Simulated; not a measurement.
# ThSi (CsCl type): response to moved atoms and strain

How does ThSi (CsCl type) push back when it is distorted? Each run changes the relaxed cell in one way. This structure was made by substitution into a known type, so it needn't be the compound's stable form.

Method: DFT r²SCAN, scalar-relativistic, plane waves, PAW.

1 further run of the same task is left out (it didn't finish).

### Step 1. The system as given

The structure is cubic, space group Pm-3m (No. 221). The conventional cell has a = 3.638 Å, b = 3.638 Å, c = 3.638 Å, α = 90.00°, β = 90.00°, γ = 90.00°. Th (site symmetry m-3m) is surrounded by 8 Si at 3.15 Å. Si (site symmetry m-3m) is surrounded by 8 Th at 3.15 Å.

Coordinates:

```cif
data_structure
_symmetry_space_group_name_H-M 'Pm-3m'
_symmetry_Int_Tables_number 221
_cell_length_a 3.6379
_cell_length_b 3.6379
_cell_length_c 3.6379
_cell_angle_alpha 90.000
_cell_angle_beta 90.000
_cell_angle_gamma 90.000
_cell_volume 48.15
loop_
_atom_site_label
_atom_site_type_symbol
_atom_site_symmetry_multiplicity
_atom_site_Wyckoff_symbol
_atom_site_fract_x
_atom_site_fract_y
_atom_site_fract_z
_atom_site_occupancy
Th1 Th 1 a 0.00000 0.00000 0.00000 1
Si1 Si 1 b 0.50000 0.50000 0.50000 1
```

An earlier run at r²SCAN left this cell at 24.073 Å³/atom and -0.03 GPa (10×10×10 mesh).

The changes: atom 2 (Si) moved 0.2 Å along x; strain e5 = -0.02, atoms carried along; all atoms moved at random (σ = 0.03 Å), cell strained at random (1 %).

### Step 2. Atom 2 (Si) moved 0.2 Å along x

input.yaml reads:

```yaml
crystal:
  lattice:
    - [3.6379295897, 0.0, 0.0]
    - [0.0, 3.6379295897, 0.0]
    - [0.0, 0.0, 3.6379295897]
  atoms:
    - { symbol: Th, position: [0.0, 0.0, 0.0] }
    - { symbol: Si, position: [0.5549763252, 0.5, 0.5] }
basis:
  ecutwfc: 500
  ecutrho_ratio: 4
kpoints:
  mp_grid: { grid: [10, 10, 10] }
hamiltonian:
  xc: r2scan
scf:
  occupations: { method: gaussian, width: 0.05 }
output:
  forces: true
  stress: true
  eigenvalues: true
  write_density: true
  write_potential: true
  elf: true
  volumetric_format: npy
```

The run is started by

```
$ dft run input.yaml --threads 2 --pin off --max-ram 3072MiB --backend cpu --events-out ev --progress --plain --runs-dir out
```

What it wrote, shortened:

```text
Warning: RAYON_NUM_THREADS=2 ignored (pool sized by the plan → 2); use --threads N
[...]
Pseudopotentials: kind: paw
Pseudopotential: Th, paw, valence charge 12, recommended cutoff 500 eV (meta_gga), Th.paw
Pseudopotential: Si, paw, valence charge 4, recommended cutoff 500 eV (meta_gga), Si.paw
Functional definition: r2SCAN
[...]
Crystal: 2 atoms, lattice volume = 48.146 Å³
Basis set: ecut = 500 eV, 1213 PW (Γ), exchange–correlation on 108×108×108 points (64 copies of the dense FFT grid, shifted against one another)
Bands: 12, of which v1, the nominal top of the filled ones, is band 8 counted from 1 (7 counted from 0)
Symmetry: 8 space group operations
Space group: P4mm (ITA 99), of the structure as read, at distance tolerance 3.6e-5 Å
k-points: 126 of 1000 (time reversal used)
[...]
SCF iter   1: F=—  HF=-13884.240040 eV  |F-HF|=—  |Δ(HF+E_count)|=         —  Δρ=7.07e-3  dr2=3.63e-2  dr2_τ=8.84e-3  ethr=1.77e-3  ⟨swp⟩=4.8  Hψ=8442  notcnv=0
[...]
SCF iter   8: F=-13884.313404 eV  HF=-13884.313404 eV  |F-HF|=3.44e-10  |Δ(HF+E_count)|=   2.94e-8  Δρ=3.63e-6  dr2=9.83e-9  dr2_τ=1.13e-10  ethr=6.25e-10  ⟨swp⟩=7.8  Hψ=10449  notcnv=0
the search or the solves at the SCF's close seem to have found levels that the self-consistency loop had missed (the run counts 1). By its estimate they hold under 1e-12 electrons; where the run keeps them, the occupations were computed again with them
[...]
SCF converged after 8 iterations
Free energy (F): -13884.313404 eV
[...]
E sigma→0 (E₀):  -13884.312104 eV
Entropy (-TS):   -0.002600 eV (-1.300 meV/atom)
Fermi energy:    13.432109 eV
[...]
--- Forces (eV/Å), atoms counted from 1 ---
  atom   1  Th     0.41915229    -0.00000000     0.00000000
  atom   2  Si    -0.41916282     0.00000000     0.00000000
[...]
--- Stress (GPa, compression-positive) ---
       -1.936825      -0.000000       0.000000
        0.000000       2.357365       0.000000
        0.000000       0.000000       2.357365
  P = ⅓ Tr σ = 0.9260 GPa (9.260 kbar)
--- Band table (eV; the first three rows and the last of 126) ---
  k-point 0: bands = ["-27.1676", "-4.3174", "-4.3044", "-4.3044", "3.8813", "11.6205", "11.7581", "14.0919", "14.0919", "14.2944", "15.7909", "15.7909"]
[...]
```

It took 15 s on 2 threads of Arm Neoverse V1, shared host; peak memory 0.49 GiB.

This gives: volume 24.073 Å³/atom, pressure 0.93 GPa, a metal on this mesh.

Forces on the atoms, as numbers:

```csv
atom,x (eV/Å),y (eV/Å),z (eV/Å)
Th1,0.419,0.000,0.000
Si2,-0.419,0.000,0.000
```

Density in a lattice plane of the grid's cell (edges 3.64 and 3.64 Å, at 0.000 of the third edge), which holds Th.

Ten even steps from '0' (0.10 e/Å³) to '9' (1.56 e/Å³):
```
345799642000000024699854
567998531000000013589976
999986421000000012468999
999764210000000001246789
766532100000000000123566
333211000000000000011233
111100000000000000000111
000000000000000000000000
000000000000000000000000
000000000000000000000000
000000000000000000000000
000000000000000000000000
111100000000000000000111
333211000000000000011233
766532100000000000123566
999764210000000001246789
999986421000000012468999
567998531000000013589976
345799642000000024699854
335799742000000124799753
```
Columns run along the first of these edges and rows up along the second, over one cell in 24 and 20 even steps from the bottom left corner. Atoms in the plane (fractional): Th at (0.00, 0.00).

ELF in the same plane.

Ten even steps from ' ' (0.00) to '@' (0.85):
```
    ..==%%@@@@##++::..........::++%%@@@@%%==..  
..::==##@@@@%%**==::..........::==**%%@@@@##==::
**##%%@@@@@@##++--::............--++##%%@@%%####
@@@@@@@@@@%%**==::..............::--++##%%%%@@@@
@@@@@@%%##++==::......::::::......::--==**##%%@@
####****==--::......::::::::::::....::::==++**##
====----::........::::--------::::......::----==
::::............::::------------::::::......::::
..............::::------======------::::::......
..............::::----========--------::::......
..............::::------======------::::::......
::::............::::------------::::::......::::
====----::........::::--------::::......::----==
####****==--::......::::::::::::....::::==++**##
@@@@@@%%##++==::......::::::......::--==**##%%@@
@@@@@@@@@@%%**==::..............::--++##%%%%@@@@
**##%%@@@@@@##++--::............--++##%%@@%%####
..::==##@@@@%%**==::..........::==**%%@@@@##==::
    ..==%%@@@@##++::..........::++%%@@@@%%==..  
      --##@@@@##++::..........--++%%@@@@%%==..  
```
Columns run along the first of these edges and rows up along the second, over one cell in 24 and 20 even steps from the bottom left corner. Atoms in the plane (fractional): Th at (0.00, 0.00).

Both are smooth fields of the valence electrons: close to the nuclei they are not physical.

The highest ELF values outside the cores: 0.79 in the shell around Si, 1.0 Å from Si.

ELF in the plane through atom 1 (Th) and two of its nearest Si neighbours, 7.2 Å on a side, that atom in the middle and its first bond to the right.

Ten even steps from ' ' (0.00) to '@' (0.82):
```
..--%%@@@@@@@@%%==::--##@@@@%%##%%@@%%**--..==%%@@
::**@@%%..  ==@@%%--==%%@@**======##@@%%==::**@@%%
::##@@**    ::@@%%====%%%%++==++--**@@%%==::**@@@@
::++@@@@##++%%@@##--==##@@%%++++**%%@@##==::--##@@
..::++%%@@@@@@##--::--**%%@@@@@@@@@@##++--::..--++
--::::::------::....::::--++**####**++========--::
**##**==--::........--==++==--::::--==++##%%%%%%##
@@@@@@%%##++--..::++@@@@@@@@%%==..::++%%@@@@%%%%@@
%%**##%%@@##==::==%%@@++::++@@%%==--##@@%%++====##
======**@@%%==::++@@%%      ##@@++--##@@**==**==++
++====##@@%%++::==@@@@++::++@@%%==--##@@%%++--==##
%%##%%@@@@##==::::++%%@@@@@@@@++::--**%%@@@@%%%%@@
%%@@@@%%##++--::::::--==++++--....::--==**##%%%%##
====++++======++++++--::::........::--------------
==::..::--**##%%@@%%%%##++--....--##@@@@@@##==..::
@@**::::++%%@@%%%%%%%%@@##==::::##@@%%++##@@%%==::
@@@@++::**@@@@**--==**%%%%++::==%%@@::    **@@**--
##@@++--**@@%%++----++%%%%**::--%%@@==  ..##@@**--
@@%%--::++%%@@%%****%%@@%%++::::++@@@@@@@@@@##--::
```
Atoms in the plane (Å from the middle): Si (3.0, 0.0), Si (0.9, 2.9), Th (2.2, -2.9), Th (0.0, 0.0), Th (-2.2, 2.9).

### Step 3. Strain e5 = -0.02, atoms carried along

input.yaml reads:

```yaml
crystal:
  lattice:
    - [3.6379295897, 0.0, -0.0363792959]
    - [0.0, 3.6379295897, 0.0]
    - [-0.0363792959, 0.0, 3.6379295897]
  atoms:
    - { symbol: Th, position: [0.0, 0.0, 0.0] }
    - { symbol: Si, position: [0.5, 0.5, 0.5] }
basis:
  ecutwfc: 500
  ecutrho_ratio: 4
kpoints:
  mp_grid: { grid: [10, 10, 10] }
hamiltonian:
  xc: r2scan
scf:
  occupations: { method: gaussian, width: 0.05 }
output:
  forces: true
  stress: true
  eigenvalues: true
```

The run is started by

```
$ dft run input.yaml --threads 2 --pin off --max-ram 3072MiB --backend cpu --events-out ev --progress --plain --runs-dir out
```

What it wrote, shortened:

```text
Warning: RAYON_NUM_THREADS=2 ignored (pool sized by the plan → 2); use --threads N
[...]
[... 4 set-up lines as earlier in the session ...]
[...]
Crystal: 2 atoms, lattice volume = 48.141 Å³
Basis set: ecut = 500 eV, 1225 PW (Γ), exchange–correlation on 108×108×108 points (64 copies of the dense FFT grid, shifted against one another)
Bands: 12, of which v1, the nominal top of the filled ones, is band 8 counted from 1 (7 counted from 0)
[... 1 set-up line as earlier in the session ...]
Space group: Cmmm (ITA 65), of the structure as read, at distance tolerance 3.6e-5 Å
k-points: 186 of 1000
[...]
SCF iter   1: F=—  HF=-13884.291557 eV  |F-HF|=—  |Δ(HF+E_count)|=         —  Δρ=6.52e-3  dr2=3.23e-2  dr2_τ=8.02e-3  ethr=1.77e-3  ⟨swp⟩=4.8  Hψ=12451  notcnv=0
[...]
SCF iter   8: F=-13884.362299 eV  HF=-13884.362299 eV  |F-HF|=1.67e-9  |Δ(HF+E_count)|=   1.58e-8  Δρ=2.93e-6  dr2=7.59e-9  dr2_τ=1.14e-10  ethr=6.25e-10  ⟨swp⟩=6.2  Hψ=10425  notcnv=0
[...]
SCF converged after 8 iterations
Free energy (F): -13884.362299 eV
[...]
E sigma→0 (E₀):  -13884.360450 eV
Entropy (-TS):   -0.003697 eV (-1.849 meV/atom)
Fermi energy:    13.447772 eV
[...]
--- Forces (eV/Å), atoms counted from 1 ---
  atom   1  Th    -0.00000000     0.00000000     0.00000000
  atom   2  Si    -0.00000000     0.00000000    -0.00000000
[...]
--- Stress (GPa, compression-positive) ---
       -0.012895       0.000000      -1.025644
        0.000000       0.157581       0.000000
       -1.025644       0.000000      -0.012895
  P = ⅓ Tr σ = 0.0439 GPa (0.439 kbar)
--- Band table (eV; the first three rows and the last of 186) ---
  k-point 0: bands = ["-27.1816", "-4.3271", "-4.3119", "-4.2904", "3.8615", "11.7798", "11.7830", "14.0829", "14.1040", "14.1213", "15.7962", "15.8088"]
[...]
```

Wall time 10 s (2 threads of Arm Neoverse V1, shared host); peak memory 0.5 GiB.

In short: volume 24.071 Å³/atom, pressure 0.04 GPa, a metal on this mesh.

### Step 4. All atoms moved at random (σ = 0.03 Å), cell strained at random (1 %)

input.yaml reads:

```yaml
crystal:
  lattice:
    - [3.5509291556, 0.0164092408, 0.0112398302]
    - [0.0164092408, 3.6617580221, -0.0239256824]
    - [0.0112398302, -0.0239256824, 3.6716180138]
  atoms:
    - { symbol: Th, position: [0.0025139833, 0.0061247999, 0.0028442261] }
    - { symbol: Si, position: [0.4974860167, 0.4938752001, 0.4971557739] }
basis:
  ecutwfc: 500
  ecutrho_ratio: 4
kpoints:
  mp_grid: { grid: [10, 10, 10] }
hamiltonian:
  xc: r2scan
scf:
  occupations: { method: gaussian, width: 0.05 }
output:
  forces: true
  stress: true
  eigenvalues: true
```

The run is started by

```
$ dft run input.yaml --threads 2 --pin off --max-ram 3072MiB --backend cpu --events-out ev --progress --plain --runs-dir out
```

What it wrote, shortened:

```text
Warning: RAYON_NUM_THREADS=2 ignored (pool sized by the plan → 2); use --threads N
[...]
[... 4 set-up lines as earlier in the session ...]
[...]
Crystal: 2 atoms, lattice volume = 47.737 Å³
Basis set: ecut = 500 eV, 1229 PW (Γ), exchange–correlation on 108×108×108 points (64 copies of the dense FFT grid, shifted against one another)
Bands: 12, of which v1, the nominal top of the filled ones, is band 8 counted from 1 (7 counted from 0)
Symmetry: 1 space group operations
Space group: P1 (ITA 1), of the structure as read, at distance tolerance 3.6e-5 Å
k-points: 504 of 1000 (time reversal used)
[...]
SCF iter   1: F=—  HF=-13884.300713 eV  |F-HF|=—  |Δ(HF+E_count)|=         —  Δρ=6.58e-3  dr2=3.07e-2  dr2_τ=8.25e-3  ethr=1.77e-3  ⟨swp⟩=4.8  Hψ=33841  notcnv=0
[...]
SCF iter   8: F=-13884.374077 eV  HF=-13884.374077 eV  |F-HF|=9.11e-9  |Δ(HF+E_count)|=   2.93e-8  Δρ=4.71e-6  dr2=2.13e-8  dr2_τ=3.19e-10  ethr=6.25e-10  ⟨swp⟩=6.3  Hψ=27826  notcnv=0
[...]
SCF converged after 8 iterations
Free energy (F): -13884.374077 eV
[...]
E sigma→0 (E₀):  -13884.372643 eV
Entropy (-TS):   -0.002868 eV (-1.434 meV/atom)
Fermi energy:    13.601484 eV
[...]
--- Forces (eV/Å), atoms counted from 1 ---
  atom   1  Th    -0.02897809    -0.14251311    -0.07569864
  atom   2  Si     0.02898853     0.14253765     0.07571390
[...]
--- Stress (GPa, compression-positive) ---
       -2.387782       0.617704       0.426019
        0.617704       2.156648      -0.425689
        0.426019      -0.425689       2.523914
  P = ⅓ Tr σ = 0.7643 GPa (7.643 kbar)
--- Band table (eV; the first three rows and the last of 504) ---
  k-point 0: bands = ["-27.0190", "-4.2138", "-4.1859", "-4.0285", "3.9559", "11.8687", "11.8806", "14.1138", "14.1615", "14.4886", "15.9063", "15.9301"]
[...]
```

It took 42 s on 2 threads of Arm Neoverse V1, shared host; peak memory 0.8 GiB.

This gives: volume 23.869 Å³/atom, pressure 0.76 GPa, no gap.

Forces on the atoms, as numbers:

```csv
atom,x (eV/Å),y (eV/Å),z (eV/Å)
Th1,-0.029,-0.143,-0.076
Si2,0.029,0.143,0.076
```

### Step 5. Results

| change | change of free energy (meV/atom) | largest force (eV/Å) | largest change of stress (GPa) |
| --- | --- | --- | --- |
| atom 2 (Si) moved 0.2 Å along x | 23.09 | 0.419 | 2.39 |
| strain e5 = -0.02, atoms carried along | -1.35 | 0.000 | 1.03 |
| all atoms moved at random (σ = 0.03 Å), cell strained at random (1 %) | -7.24 | 0.164 | 2.56 |

Moving atom 2 by 0.20 Å meets a restoring force of 0.419 eV/Å along the move, a force constant of about 2.1 eV/Å². Under e5 = -0.02 the matching stress changes by -1.03 GPa (compression positive), while the largest change is -1.03 GPa in component xz. The stress drives this strain further, which points to an instability. A distortion lowers the energy, so the starting cell or its electronic state is no minimum. Spin–orbit coupling is left out, though the cell holds Th; in elements this heavy it can shift levels and gaps by tenths of an eV. A separate test found that a distortion of this cell lowers its energy, so it is no minimum.
